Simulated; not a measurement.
## What DFT gives for YSi2Pd2

```
Y Pd Si
1.0
     5.72072    0.00000    0.00000
     1.49431   -3.75820    0.00000
     0.00000    0.00000   11.99515
Y Pd Si
1 2 2
Direct
  0.13337 0.87028 0.08528
  0.55054 0.18863 0.01289
  0.64032 0.72009 0.15928
  0.38858 0.28636 0.21711
  0.01478 0.52213 0.27174
```

Single point with r2SCAN, no spin polarisation. Cutoff 500 eV, PAW datasets, 4×5×1 (shifted by 0.5, 0, 0 steps) k mesh, methfessel-paxton filling (width 0.1052 eV).

Is there a gap?

It is a metal, with about 3 states/eV a cell as the mean within 0.25 eV of the Fermi level, mostly Si p (34 %), Y d (25 %) and Pd d (17 %).

Where is the largest force?

The largest is on Si4: 2.55 eV/Å, components (2.24, 0.78, -0.92). It makes 173° with the line to a nearest neighbour, Si5 at 2.10 Å, pointing away from it.

Origin: a slab in vacuum, so it need not be a known compound. Caveats: the exchange-correlation potential is rough where the density is thin; the k mesh is coarse if the cell is a metal; atoms or cell far from equilibrium; stress is the mean over slab and vacuum.

Run time: the run behind this (5 atoms in its input) took 34 s (wall time) on 2 threads (processor not recorded). The program was a development build.
